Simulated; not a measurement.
Structure optimisation: hafnium, dhcp

Computed with DFT, r2SCAN, plane waves (500 eV) with PAW, scalar-relativistic. (PAW data from PBE, frozen cores regenerated.)

k-point mesh 11×11×3, Fermi-Dirac smearing 0.1 eV, no spin polarisation. Cell and atoms relax.

Starting structure:

```
Hf
1.0
     3.16320    0.00000    0.00000
    -1.58160    2.73941    0.00000
     0.00000    0.00000   10.33100
Hf
4
Direct
  0.00000 0.00000 0.00000
  0.00000 0.00000 0.50000
  0.33333 0.66667 0.25000
  0.66667 0.33333 0.75000
```

**Question.** What cell does the relaxation end in?

**Answer.** P6_3/mmc with a = 3.193 Å, c = 10.207 Å (c/a = 3.197); 22.52 Å³ per atom against 22.38 at the start (0.6 %).

**Question.** How much energy does the relaxation gain?

**Answer.** 3.5 meV per atom.

Path of the relaxation (the plane waves are chosen anew near the end, which can shift the energy a little):

```tsv
step	E − E(final) (meV/atom)	V (Å³/atom)	P (GPa)	max force (eV/Å)
0	3.54	22.380	0.74	0.000
1	2.89	22.772	-1.25	0.000
2	0.02	22.524	-0.02	0.000
3	0.00	22.524	-0.02	0.000
```

Run time: the r2SCAN relaxation behind this (4 atoms in its input) took 91 s (wall time) on one thread of Intel Xeon Platinum 8259CL (Skylake/Cascade Lake). Launch command: `dft run input.yaml --threads 1 --pin off --max-ram 3584MiB --backend cpu --events-out ev --progress --plain --runs-dir out`. The host was shared, and the program was a development build.
